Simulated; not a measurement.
The elements of this relaxed trial crystal are hidden behind letters.

```
lattice vectors (Å)
   3.8430    0.0000    0.0000
   0.0000    3.8430    0.0000
   0.0000    0.0000    6.2179
fractional positions
X 0.5000 0.0000 0.9785
X 0.0000 0.5000 0.9785
X 0.0000 0.0000 0.3258
Z 0.0000 0.0000 0.7225
Z 0.5000 0.5000 0.2646
```

Computed with DFT PBE, scalar-relativistic, plane waves, PAW. The final run on the 5-atom cell used 420 eV, a Γ-centred 10×10×6 mesh, 0.10 eV smearing and no spin polarisation.

| Quantity | Value |
| --- | --- |
| Space group | P4mm (No. 99) |
| Conventional cell | a = 3.843 Å, c = 6.218 Å |
| Volume per atom | 18.37 Å³ |
| Density | 5.31 g/cm³ |
| Energy over the elements | −0.34 eV/atom |
| Gap on the 10×10×6 mesh of the 5-atom cell | 0 eV (a metal) |

Energies are uncorrected and count from the elements' standard states at the same level.

Q: X is a p-block element of period 3 and Z is a d-block element of period 5. Which elements are they?

A: X = Al, Z = Pd, so the formula is Al3Pd2. Density times volume gives a mean mass of 5.31 × 18.37/1.6605 = 58.7 u per atom, and this set has 58.8 u. Among the elements that the hints allow, noble gases aside, only these give it. Around Al on a site of symmetry 2mm lie 4 Pd at 2.50–2.62 Å, 4 Al at 2.72 Å and 2 Al at 2.89 Å; Al on a site of symmetry 4mm is surrounded by 1 Pd at 2.47 Å, 4 Pd at 2.74 Å and 4 Al at 2.89 Å; around Pd on its first site lie 5 Al at 2.47–2.50 Å; 1 more site not described.

Symmetry constrained the relaxation, so the result can be a saddle point.

Wall-clock times with 5 atoms in the input, where recorded: PBE single point (2 runs), 4.1 to 11 s each; PBE cell relaxation (2 runs), 40 s to 1.9 min each. They ran on one thread of Intel Xeon Platinum 8488C (Sapphire Rapids). Launch command: `dft run input.yaml --threads 1 --pin off --max-ram 2560MiB --backend cpu --events-out ev --progress --plain --runs-dir out`. This isn't a like-for-like benchmark. The hosts were shared with other jobs. The program was a development build.
